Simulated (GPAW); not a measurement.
HgS in GPAW: the effect of functional

Crystal: HgS.

```
Hg S
1.0
     3.84237    0.00000    0.00000
    -1.92118    3.32759    0.00000
     0.00000    0.00000    3.49178
Hg S
1 1
Direct
  0.00000 0.00000 0.00000
  0.33333 0.66667 0.50000
```

The cell was built by a generator and needn't be a form met in nature.

Alike in all runs:

```yaml
Program: GPAW 26.7.0
Task: band structure
Cutoff: 600 eV
Basis: pw
k_mesh: 8 × 8 × 8
Occupations: fermi-dirac, width 0.05 eV
Spin: no spin polarisation
```

```csv
functional,potentials or basis,pressure (GPa)
LDA,the program's PAW data sets (release 1.2.1) made for this functional,?
PBE,GPAW PAW data sets (gpaw-data 1.2.1),0.3
PBEsol,PAW data sets generated in the run's folder for this functional,-3.7
RPBE,the program's PAW data sets (release 1.2.1) made for this functional,2.8
revPBE,the program's PAW data sets (release 1.2.1) made for this functional,2.1
BLYP,PAW data sets generated in the run's folder for this functional,5.5
```

Task: What does the run with functional LDA give?

Result: Pressure -5.9 GPa.

Wall time of the runs with 2 atoms in the input: LDA band structure, 59 s; PBE band structure, 59 s; revPBE band structure, 60 s; RPBE band structure, 61 s; BLYP band structure, 64 s; PBEsol band structure, 66 s. They ran on one thread of Arm Neoverse V1. This isn't a like-for-like benchmark. The hosts were shared, so the times are rough.
